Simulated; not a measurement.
A generator proposed this cell of CdO.

```cif
data_structure
_symmetry_space_group_name_H-M 'P 1'
_symmetry_Int_Tables_number 1
_cell_length_a 3.8644
_cell_length_b 3.8644
_cell_length_c 6.3117
_cell_angle_alpha 90.000
_cell_angle_beta 90.000
_cell_angle_gamma 119.358
_cell_volume 82.15
loop_
_atom_site_label
_atom_site_type_symbol
_atom_site_fract_x
_atom_site_fract_y
_atom_site_fract_z
_atom_site_occupancy
Cd1 Cd 0.84847 0.15153 0.99983 1
Cd2 Cd 0.15153 0.84847 0.49983 1
O1 O 0.18219 0.81781 0.87517 1
O2 O 0.81781 0.18219 0.37517 1
```

Level of theory: DFT PBE, scalar-relativistic, plane waves, PAW. Plane waves to 420 eV, a k mesh through Γ of 6×6×4 on the computed 4-atom cell and Gaussian smearing (0.10 eV); no spin polarisation.

The zero of energy is the elements' standard structures at the same level (O₂ as a molecule); no fitted shifts are applied.

**Question.** What does a single point on this coarse mesh give?

**Answer.** The pressure is -11.5 GPa (the mean over three directions, positive in compression), the largest force is 0.15 eV/Å, and the energy is −0.84 eV/atom against the elements. The shortest distance is 2.36 Å.

**Question.** How much does it gain on relaxing, and where does it end?

**Answer.** Relaxing gains about 0.16 eV/atom (the start's value is from the coarse mesh, so the gain is rough) in 10 ionic steps and ends at −1.01 eV/atom on the finer mesh. The symmetry goes from Cmc2_1 (No. 36) to P6_3mc (No. 186). The end has the wurtzite type. The volume per atom shrinks by 17.7 %, from 20.5 to 16.9 Å³. The shortest distance goes from 2.36 Å (Cd–O) to 2.22 Å (Cd–O). Conventional cell: a = 3.669 Å, c = 5.799 Å. Around Cd lie 4 O at 2.22–2.24 Å; around O lie 4 Cd at 2.22–2.24 Å.

The last run used a 12×12×8 mesh (in the run's order of axes) for its 4-atom cell and Gaussian smearing of 0.10 eV. The relaxation can't lower the symmetry of the start. Symmetry constrained the relaxation, so the result can be a saddle point.

Wall times with 4 atoms in the input, where recorded: PBE single point (3 runs), 7.2 to 36 s each; PBE cell relaxation (2 runs), 53 to 60 s each. They ran on one thread of Arm Neoverse V1. Launch command: `dft run input.yaml --threads 1 --pin off --max-ram 2560MiB --backend cpu --events-out ev --progress --plain --runs-dir out`. Each time covers all that its run computed. The hosts were shared, so the times are rough. The program was a development build.
